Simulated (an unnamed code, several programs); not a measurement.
ZrS2 in the fluorite structure, relaxed with PBE in the unnamed code (plane waves, PAW): it is cubic, Fm-3m (No. 225); a = 6.262 Å in the conventional setting, 20.46 Å³ an atom. Zr is surrounded by 8 S at 2.71 Å; S is surrounded by 4 Zr at 2.71 Å. The cell was then scaled with its shape and fractional coordinates held. Values at 0 K without nuclear motion; spin polarisation is off, and the phase may be a hypothetical one.

```tsv
V (Å³/atom)	E (meV/atom)
19.231	26.46
19.845	6.27
20.459	0.00
21.686	21.63
```

**Question.** Pass a cubic E = c₀ + c₁u + c₂u² + c₃u³, with u = V − 20.305 Å³, through these points.

**Answer.** c₀ = 0.37, c₁ = -4.913, c₂ = 16.585, c₃ = -1.3603 (meV and Å³).

**Question.** Where is the minimum, and what bulk modulus follows?

**Answer.** dE/du = 0 at u = +0.151, so V₀ = 20.46 Å³. B = V₀ d²E/dV² = 20.46 × (2c₂ + 6c₃u) = 20.46 × 31.937 = 653 meV/Å³, and 1 meV/Å³ is 0.16022 GPa: 105 GPa. A third-order Birch-Murnaghan fit to all five points gives 20.46 Å³ and 104 GPa.

**Question.** Predict the energy and the pressure at the withheld volume, 21.073 Å³.

**Answer.** With u = +0.768: E ≈ 5.76 meV and P = −dE/dV ≈ -2.91 GPa. The run gives 5.71 meV and, from its stress, -2.89 GPa.

Timing: 5 of the runs behind this (PBE single point; inputs of 3 atoms) took 0.64 to 0.76 s of wall time each (median 0.72 s), on 2 threads of Arm Neoverse V1. Launch command: `dft run input.yaml --threads 2 --pin off --max-ram 2764MiB --backend cpu --events-out ev --progress --plain --runs-dir out`. The hosts were shared with other jobs. The unnamed code was a development build.
